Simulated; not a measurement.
Several occupations of a zinc blende lattice at one composition, 5 B, 5 In; 5 As, 5 Sb. Sites, in fractions of the cell 2.794 2.794 5.589; -2.794 -2.794 5.589; 8.383 -5.589 2.794 Å:

| cell | sites |
| --- | --- |
| all | As (0.17 0.88 0.40), As (0.47 0.38 0.80), B (0.00 0.00 0.00), B (0.50 0.50 0.00), In (0.20 0.00 0.60), In (0.40 0.00 0.20), Sb (0.07 0.38 0.60), Sb (0.28 0.38 0.20), Sb (0.88 0.38 0.00) |
| 1 | As (0.57 0.88 0.60), As (0.68 0.38 0.40), As (0.97 0.88 0.80), B (0.10 0.50 0.80), B (0.70 0.50 0.60), B (0.90 0.50 0.20), In (0.30 0.50 0.40), In (0.60 0.00 0.80), In (0.80 0.00 0.40), Sb (0.38 0.88 0.00), Sb (0.78 0.88 0.20) |
| 2 | As (0.38 0.88 0.00), As (0.57 0.88 0.60), As (0.78 0.88 0.20), B (0.30 0.50 0.40), B (0.70 0.50 0.60), B (0.80 0.00 0.40), In (0.10 0.50 0.80), In (0.60 0.00 0.80), In (0.90 0.50 0.20), Sb (0.68 0.38 0.40), Sb (0.97 0.88 0.80) |
| 3 | As (0.38 0.88 0.00), As (0.68 0.38 0.40), As (0.78 0.88 0.20), B (0.10 0.50 0.80), B (0.60 0.00 0.80), B (0.90 0.50 0.20), In (0.30 0.50 0.40), In (0.70 0.50 0.60), In (0.80 0.00 0.40), Sb (0.57 0.88 0.60), Sb (0.97 0.88 0.80) |

Each was relaxed without symmetry on coarser meshes and computed once more. The calculation used DFT PBE, scalar-relativistic, plane waves, PAW.

Cutoff 420 eV; k points 5×5×4 on the computed 20-atom cell (Γ-centred); Gaussian smearing, width 0.10 eV; no spin polarisation.

Warren–Cowley parameters of the first shell of the sublattice with most elements (negative: unlike neighbours preferred):
```
cell B-In
   1   0.00
   2  -0.27
   3   0.13
```

Forces of up to 0.08 eV/Å remain on the final mesh.

Problem. Which occupation is lowest in energy, and by how much?

Solution. Cells 3, 2 are lowest, within 8 meV/atom of each other and so too close to rank here.
```csv
cell,E − E(lowest) (meV/atom),V (Å³/atom),gap on mesh (eV)
3,0.0,23.25,0.00
2,0.9,23.21,0.00
1,32.1,23.65,0.13
```

Spin-orbit coupling is left out, which matters for the bands of heavy elements. The gap is read on a mesh, which can miss the band edges, so it can be too wide.

Cost: 6 runs of about 67 core-minutes in all (earlier runs that led there not counted), on Arm Neoverse V1 (shared hosts).